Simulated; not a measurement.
Computed with DFT PBE, scalar-relativistic, plane waves, PAW. Settings: cutoff 420 eV, Γ-centred meshes spaced at most about 0.3 Å⁻¹, and about 0.25 Å⁻¹ or finer for metals (2π included), Gaussian smearing. No spin polarisation.

These are static total energies at zero pressure.

Problem. Which of these relaxed structures of La2OF2 is the lowest in energy?
1.

```cif
data_structure
_symmetry_space_group_name_H-M 'P-3m1'
_symmetry_Int_Tables_number 164
_cell_length_a 4.1211
_cell_length_b 4.1211
_cell_length_c 6.6595
_cell_angle_alpha 90.000
_cell_angle_beta 90.000
_cell_angle_gamma 120.000
_cell_volume 97.95
loop_
_atom_site_label
_atom_site_type_symbol
_atom_site_symmetry_multiplicity
_atom_site_Wyckoff_symbol
_atom_site_fract_x
_atom_site_fract_y
_atom_site_fract_z
_atom_site_occupancy
La1 La 2 d 0.66667 0.33333 0.21285 1
O1 O 1 a 0.00000 0.00000 0.00000 1
F1 F 2 d 0.66667 0.33333 0.79391 1
```

2.

```cif
data_structure
_symmetry_space_group_name_H-M 'I4/mmm'
_symmetry_Int_Tables_number 139
_cell_length_a 3.5080
_cell_length_b 3.5080
_cell_length_c 13.4394
_cell_angle_alpha 90.000
_cell_angle_beta 90.000
_cell_angle_gamma 90.000
_cell_volume 165.39
loop_
_atom_site_label
_atom_site_type_symbol
_atom_site_symmetry_multiplicity
_atom_site_Wyckoff_symbol
_atom_site_fract_x
_atom_site_fract_y
_atom_site_fract_z
_atom_site_occupancy
La1 La 4 e 0.50000 0.50000 0.11644 1
O1 O 2 a 0.00000 0.00000 0.00000 1
F1 F 4 d 0.50000 0.00000 0.25000 1
```

Solution. 1. The other, cell 2, lies 0.33 eV/atom higher. Forms: cell 1 P-3m1; cell 2 I4/mmm. Counting F or O atoms around La (for each partner element, those within 1.25 times its shortest distance or 1.15 times the sum of covalent radii, where it is the nearest in units of that sum or under 1.3; a plus sign parts groups by distance over the sum of covalent radii): cell 1 has La 7; cell 2 has La 4+4. Both come from invented guesses. The lowest form computed isn't among them: it has space group P-3m1 (No. 164), 17.0 Å³/atom and lies 185 meV/atom below the best shown.

Cells relaxed within their symmetry can be saddle points. Some candidate types were left out of the draw beforehand, so a known form may be missing.
